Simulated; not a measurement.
Energy ranking of GaP₄ structures

These are results of DFT PBE, scalar-relativistic, plane waves, PAW, not measurements. Settings: cutoff 420 eV, Γ-centred meshes spaced at most about 0.3 Å⁻¹, and about 0.25 Å⁻¹ or finer for metals (2π included), Gaussian smearing. No spin polarisation.

Energies over the elements count from the elements' standard structures at the same level, with no fitted energy shifts. The references include black phosphorus.

These are static total energies at zero pressure. Larger cells and other orderings weren't all tried, so the list isn't exhaustive. For metals, differences of a few meV/atom aren't resolved. No dispersion correction is applied, so the spacing and binding between layers, chains or molecules are poorly described (I4/m), and this can change margins and order among such cells. In Cmmm, P4/mmm, P-43m, P6/mmm, I4/m and others an odd number of electrons in the primitive cell allows no gap without spin; a larger cell or a magnetic state could open one. The reference form of P is held partly by dispersion forces, which this level lacks.

Invented guesses were relaxed alike, and ends that match in structure were merged. ΔE counts from the first row. Coordination counts P atoms around Ga (those within 1.25 times the shortest such distance or 1.15 times the sum of covalent radii; the shortest distance is added where it is long for a bond). The ends were matched against large subsets of the Crystallography Open Database and the Materials Project, so a missing match doesn't prove that a structure is unreported.

| # | reached from | type and space group | atoms | Å³/atom | coordination | ΔE (meV/atom) | gap on mesh (eV) | in databases |
| --- | --- | --- | --- | --- | --- | --- | --- | --- |
| 1 | random cell | Cmmm (No. 65) | 5 | 17.7 | Ga 4 from 2.7 Å | 0 | 0.00 | no match |
| 2 | random cell | P4/mmm (No. 123) | 5 | 16.5 | Ga 8 from 3.1 Å | 40 | 0.00 | no match |
| 3 | SnI4 type (P-43m) | P-43m (No. 215) | 5 | 26.6 | Ga 4 from 3.1 Å | 195 | 0.00 | no match |
| 4 | random cell | P6/mmm (No. 191) | 5 | 17.3 | Ga 6 | 195 | 0.00 | no match |
| 5 | Ni4Mo type (I4/m) | I4/m (No. 87) | 5 | 17.8 | Ga 4 | 219 | 0.00 | no match |
| 6 | SO4 type (F-43m) | F-43m (No. 216) | 5 | 48.7 | Ga 4 from 2.9 Å | 262 | 0.00 | no match |
| 7 | Hg4Pt type (Im-3m) | Im-3m (No. 229) | 5 | 18.6 | Ga 8 | 487 | 0.00 | no match |
| 8 | random cell | Pn-3m (No. 224) | 10 | 73.3 | Ga 4 from 2.9 Å | 727 | 0.00 | no match |

The lowest: Space group Cmmm (No. 65), orthorhombic, a = 4.904 Å, b = 5.107 Å, c = 7.058 Å. Ga is surrounded by 4 P at 2.73 Å; around P lie 4 P at 2.32–2.46 Å, 1 Ga at 2.73 Å and 1 P at 2.79 Å. Its energy over the elements is +0.20 eV/atom. It can't be a ground state, since the elements alone are lower. An observed structure of this formula, if there is one, may be missing.

```
Ga P
1.0
     2.45198   -2.55365    0.00000
     2.45198    2.55365    0.00000
     0.00000    0.00000    7.05849
Ga P
1 4
Direct
  0.50000 0.50000 0.00000
  0.77308 0.22692 0.66698
  0.22692 0.77308 0.66698
  0.22692 0.77308 0.33302
  0.77308 0.22692 0.33302
```

The second: Space group P4/mmm (No. 123), tetragonal, a = 5.781 Å, c = 2.475 Å. Around Ga lie 2 Ga at 2.48 Å and 8 P at 3.12 Å; around P lie 5 P at 2.37–2.48 Å and 2 Ga at 3.12 Å. Counting P atoms around Ga, the first has Ga 4 from 2.7 Å and the second has Ga 8 from 3.1 Å. The first holds P–P nets (shortest 2.32 Å); the second holds P–P bonds in all directions (shortest 2.37 Å). Cells relaxed within their symmetry can be saddle points.

```
CELL_PARAMETERS angstrom
5.78056 0.00000 0.00000
0.00000 5.78056 0.00000
0.00000 0.00000 2.47524
ATOMIC_POSITIONS crystal
Ga 0.00000 0.00000 0.00000
P 0.79541 0.50000 0.00000
P 0.20459 0.50000 0.00000
P 0.50000 0.79541 0.00000
P 0.50000 0.20459 0.00000
```

Some candidate types were left out of the draw beforehand, so a known form may be missing.
